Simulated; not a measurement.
An input (plane waves, PAW) for CdI2-type CrSe2 that has something wrong with it:

```yaml
crystal:
  lattice:
    - [3.503326007157, 0.0, 0.0]
    - [-1.751663003579, 3.033969319937, 0.0]
    - [0.0, 0.0, 5.9186361131]
  atoms:
    - { symbol: Cr, position: [0.0, 0.0, 0.0], spin: 2.0 }
    - { symbol: Se, position: [0.3333333333333, 0.6666666666667, 0.2456373494] }
    - { symbol: Se, position: [0.6666666666667, 0.3333333333333, 0.7543626506] }
basis:
  ecutwfc: 420
  ecutrho_ratio: 4
kpoints:
  mp_grid: { grid: [12, 12, 6] }
hamiltonian:
  xc: pbe
scf:
  occupations: { method: gaussian, width: 0.05 }
  max_iter: 5
output:
  forces: true
  stress: true
magnetization:
  spin_polarized: true
```

Launched as:
```sh
dft run input.yaml --threads 2 --pin off --max-ram 2662MiB --backend cpu --events-out ev --progress --plain --runs-dir out
```

Problem. What is wrong with it?

Solution. Too few SCF iterations. Against the sound input: scf.max_iter: 5.

What the program printed:

```
SCF iter   1: F=—  HF=-14318.081312 eV  |F-HF|=—  |Δ(HF+E_count)|=         —  Δρ=4.25e-2 (↑2.80e-2 ↓4.25e-2)  dr2=2.23e0  dr2_m=4.61e-1  M=2.188 μB ∫|m|=2.696 μB
Mixer restart at iter 1: flushing history
SCF iter   2: F=—  HF=-14317.734172 eV  |F-HF|=—  |Δ(HF+E_count)|=   3.47e-1  Δρ=3.23e-2 (↑2.61e-2 ↓3.23e-2)  dr2=1.51e0  dr2_m=3.49e-1  M=2.237 μB ∫|m|=2.832 μB
SCF iter   3: F=—  HF=-14317.290631 eV  |F-HF|=—  |Δ(HF+E_count)|=   4.44e-1  Δρ=1.30e-2 (↑1.30e-2 ↓7.09e-3)  dr2=2.62e-1  dr2_m=9.41e-3  M=2.166 μB ∫|m|=3.042 μB
SCF iter   4: F=—  HF=-14317.274451 eV  |F-HF|=—  |Δ(HF+E_count)|=         —  Δρ=3.20e-3 (↑2.92e-3 ↓3.20e-3)  dr2=5.32e-2  dr2_m=2.19e-3  M=2.187 μB ∫|m|=3.175 μB
Mixer restart at iter 4: flushing history
SCF iter   5: F=—  HF=-14317.271693 eV  |F-HF|=—  |Δ(HF+E_count)|=   2.76e-3  Δρ=2.22e-3 (↑2.22e-3 ↓2.13e-3)  dr2=3.14e-2  dr2_m=7.21e-4  M=2.179 μB ∫|m|=3.174 μB
```

```
Error: did not converge after 5 iterations: dr2 = 3.14e-2 (threshold 1.00e-7), under the density mixer `msr1`, which `scf.mixing.algorithm: auto` chose by the deck's other keys (type `scf.mixing.algorithm: msr1` to keep it); raise `scf.max_iter`, which need not help a stalled SCF, or adjust the mixing (`scf.mixing`) or, under a smearing, its width (`scf.occupations.width`, in either direction: another width is another result); this SCF holds its density and magnetisation to the symmetry operations that it keeps, and cannot end on a state that breaks one of them: if the state sought breaks one, re-run with `crystal.symmetry.detect: false`, without `crystal.symmetry.time_reversal: true`, on a non-collinear deck whose state breaks time reversal, with `crystal.symmetry.time_reversal: false` beside it (there exact exchange or a DFT+U term alone can polarise the run; a magnetic state wants starting …
```

The run ended without convergence. It ran for 5.4 s on 2 threads of Arm Neoverse V2 (shared host), peak memory 0.5 GiB. The run before the change (PBE, 420 eV, 12×12×6 mesh) gave:

| run | P (GPa) | gap on the mesh (eV) | cell moment (μB) | largest force component (eV/Å) |
| --- | --- | --- | --- | --- |
| sound | 0.0 | metal | 2.17 | 0.000 |

The two runs also differ in their start: the sound one had the moments 2.65, 0.00, 0.00 μB typed, and went on from the state of an earlier run.

The cell came from substitution into a structure type; no database entry of this phase was matched, which doesn't show that none exists.

Of that run: The run wasn't fully tested for a lower electronic state. The structure is built of weakly bound layers, and this functional has no dispersion term, so their spacing and all that hangs on it (volume, the soft elastic constants, low modes, dielectric constants) are poorly given. The moments were started parallel, and the real magnetic order may be another.
